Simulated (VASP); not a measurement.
SiCl2, 3 atoms in the cell. It takes space group P-4m2 (No. 115, tetragonal). Conventional cell: a = 4.559 Å, b = 4.559 Å, c = 3.322 Å, α = 90.00°, β = 90.00°, γ = 90.00°. Si (site symmetry -4m2) is surrounded by 4 Cl at 2.38 Å. Cl (site symmetry 2mm) has 2 Si at 2.38 Å as nearest neighbours. The cell was built by a generator and needn't be a form met in nature.

```yaml
Program: VASP 6.6.1
Task: relaxation of cell and atoms
Functional: PBE
Dispersion: MBD-FI
Potentials_or_basis: VASP PAW PBE potentials, release 64 (Si, Cl)
Cutoff: 600 eV
k_mesh: 6 × 6 × 8
Occupations: fermi-dirac, width 0.05 eV
Spin: no spin polarisation
Further_INCAR_settings: ALGO = Fast; EDIFF = 1e-06; IBRION = 2; EDIFFG = -0.01; NSW = 40; ISIF = 3
```

Potentials or basis: VASP PAW PBE potentials, release 64 (Si, Cl).

Launch:

```console
$ cat potpaw_PBE.64/Si/POTCAR potpaw_PBE.64/Cl/POTCAR > POTCAR
$ mpirun -np 1 vasp_std > vasp.out
```

Hardware: 1 thread of Intel(R) Xeon(R) 6975P-C (Granite Rapids), on a shared host.

**Question.** How long does it take, and how much memory?

**Answer.** It took 7.2 min on 1 thread of Intel(R) Xeon(R) 6975P-C (Granite Rapids), with other jobs on the host, peak memory 0.23 GiB. Counts: scf iterations 140, k points 50, ion steps 21.
